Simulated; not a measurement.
**TaH3: rattling a relaxed structure**

The cell was found from a proposed guess, not taken from experiment.

Level of theory: DFT PBE, scalar-relativistic, plane waves, PAW. Cutoff 420 eV; k points 6×6×8 on the computed 16-atom cell (Γ-centred); Gaussian smearing, width 0.10 eV; no spin polarisation.

The cell below (16 atoms, space group Pnma (No. 62)) is relaxed within its symmetry.

```yaml
crystal:
  lattice:
    - [4.97409, 0.00000, 0.00000]
    - [0.00000, 5.37605, 0.00000]
    - [0.00000, 0.00000, 4.33554]
  atoms:
    - { symbol: Ta, position: [0.64590, 0.75000, 0.02383] }
    - { symbol: Ta, position: [0.14590, 0.75000, 0.47617] }
    - { symbol: Ta, position: [0.85410, 0.25000, 0.52383] }
    - { symbol: Ta, position: [0.35410, 0.25000, 0.97617] }
    - { symbol: H, position: [0.51751, 0.75000, 0.42406] }
    - { symbol: H, position: [0.86825, 0.56920, 0.70365] }
    - { symbol: H, position: [0.86825, 0.93080, 0.70365] }
    - { symbol: H, position: [0.01751, 0.75000, 0.07594] }
    - { symbol: H, position: [0.36825, 0.56920, 0.79635] }
    - { symbol: H, position: [0.36825, 0.93080, 0.79635] }
    - { symbol: H, position: [0.98249, 0.25000, 0.92406] }
    - { symbol: H, position: [0.63175, 0.43080, 0.20365] }
    - { symbol: H, position: [0.63175, 0.06920, 0.20365] }
    - { symbol: H, position: [0.48249, 0.25000, 0.57594] }
    - { symbol: H, position: [0.13175, 0.06920, 0.29635] }
    - { symbol: H, position: [0.13175, 0.43080, 0.29635] }
```

For the test it was strained at random (σ = 1.5 % a component), the atoms were moved at random (σ = 0.15 Å), and all was relaxed again on a coarse 6×4×4 mesh (in the run’s order of axes) with 0.20 eV smearing, with no symmetry imposed.

These runs have no spin–orbit coupling, which can matter for Ta.

Question: What happens?

Answer: It returns, within 1 meV/atom of the unmoved cell on that mesh and with the same symmetry when read at 0.1 Å (P2_1/c at 0.01 Å, so small strains and shifts remain). No instability shows in this cell; modes of other wave vectors, which need another repeat, aren't tested.

Wall times with 16 atoms in the input, where recorded: PBE single point, 7.2 s; PBE cell relaxation (2 runs), 2.8 to 6.3 min each. They ran on one thread of Intel Xeon Platinum 8488C (Sapphire Rapids). Launch command: `dft run input.yaml --threads 1 --pin off --max-ram 2560MiB --backend cpu --events-out ev --progress --plain --runs-dir out`. This isn't a like-for-like benchmark. The hosts were shared, so the times are rough. The program was a development build.
